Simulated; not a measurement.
CdI2 with Br replacing I — gradients around a point defect

Defect: Br replacing I, neutral cell, 36 atoms; a supercell of CdI2 (space group P-3m1) built from a computed structure from the Materials Project (it need not be an observed phase), with the ions relaxed around the defect (PBE).

```cif
data_Cd12I23Br
_symmetry_space_group_name_H-M 'P3m1'
_symmetry_Int_Tables_number 156
_cell_length_a 8.5774
_cell_length_b 8.5774
_cell_length_c 21.8468
_cell_angle_alpha 90.000
_cell_angle_beta 90.000
_cell_angle_gamma 120.000
loop_
_atom_site_label
_atom_site_type_symbol
_atom_site_symmetry_multiplicity
_atom_site_Wyckoff_symbol
_atom_site_fract_x
_atom_site_fract_y
_atom_site_fract_z
Cd1 Cd 3 d 0.3313 0.1657 0.3315
Cd2 Cd 1 b 0.3333 0.6667 0.3316
Cd5 Cd 3 d 0.1666 0.3333 0.6667
Cd7 Cd 1 c 0.6667 0.3333 0.6667
Cd9 Cd 1 a 0.0000 0.0000 0.0008
Cd10 Cd 3 d 0.0002 0.5001 0.0009
I13 I 3 d 0.1665 0.3330 0.0801
I15 I 1 c 0.6667 0.3333 0.0799
I17 I 3 d 0.1667 0.3334 0.4106
I19 I 1 c 0.6667 0.3333 0.4105
I21 I 3 d 0.3334 0.1667 0.9217
I22 I 1 b 0.3333 0.6667 0.9216
I25 I 3 d 0.3333 0.1667 0.5875
I26 I 1 b 0.3333 0.6667 0.5874
Br Br 1 a 0.0000 0.0000 0.2634
I30 I 3 d 0.9996 0.4998 0.2526
I33 I 1 a 0.0000 0.0000 0.7459
I34 I 3 d 0.0000 0.5000 0.7458
```

One atom of each set is listed.

Method: Kohn–Sham DFT, r2SCAN, plane waves and PAW, scalar-relativistic, 500 eV cutoff, Γ-centred 3×3×1 k-points, Fermi–Dirac smearing 0.01 eV.

Conventions: |V_zz| ≥ |V_yy| ≥ |V_xx|, η = (V_xx − V_yy)/V_zz, C_Q = eQV_zz/h.

Moments used: Q(79Br) = 308.7 mb; Q(127I) = -688.2 mb. A dash for C_Q marks nuclei without such a moment.

The last gradient column comes from a run on the pure host: its own cell of 9 atoms at the same lattice, r2SCAN, 8×8×2 k-points, ions relaxed with PBE. Small differences can come from the two k-meshes.

**Question.** What gradients do the nuclei at and around the defect feel?

**Answer.** The run is not spin-polarised.

```
site  atoms alike  distance (Å)  V_zz (10²¹ V/m²)     η  C_Q (MHz)  V_zz (η) in the pure host
  Br            1          0.00             -8.79  0.00      -65.6             I -5.12 (0.00)
 Cd1            3          2.88              1.03  0.14          –               0.053 (0.00)
 I17            3          4.06             -4.94  0.16       82.2               -5.21 (0.00)
 I30            3          4.30             -6.90  0.50        115               -5.12 (0.00)
 I13            3          4.71             -5.21  0.01       86.8               -5.27 (0.00)
 Cd2            1          5.17             0.083  0.00          –               0.053 (0.00)
 Cd7            1         10.11             0.056  0.00          –               0.053 (0.00)
 I34            3         11.38             -5.10  0.00       84.9               -5.12 (0.00)
```

The nearest sites are listed, then the nearest (where missing) and the farthest of each element: 8 of 18 sites, with |V_zz| up to 5.59 on the others.

Against the pure host, among the host's own atoms, the gradient tensor moves most on I30 at 4.30 Å, by 2.62 along its most changed direction (V_zz from -5.12 to -6.90); on I34, the farthest listed (11.38 Å), it moves by 0.02.

The impurity has 3 Cd at 2.88 Å.

The defect repeats with the cell of 36 atoms, so it feels its images. I30, Cd2, Cd7 and I34 lie about as near to a second image as to the first, so V_zz and η there (zeros too) aren't those beside a lone defect. The relaxation keeps the site symmetry 3m of the start, so the impurity can move only along its axis; a start off the site could end lower. Without spin–orbit coupling the gradients at and beside I can be off by some per cent, at some sites by more. With these PAW files V_zz is typically within 2 to 3 % of all-electron values, but misses above 10 % occur on I.

Timing: of two timed runs behind this (inputs of 9 to 36 atoms), the shorter took 1.8 min of wall time and the longer 3 min, on 1 to 4 threads of Arm Neoverse V1 or Arm Neoverse V2. Launch command of the longer: `dft run input.yaml --threads 4 --pin off --max-ram 8192MiB --backend cpu --events-out ev --progress --plain --runs-dir out`. The machines were shared, and the program was a development build.
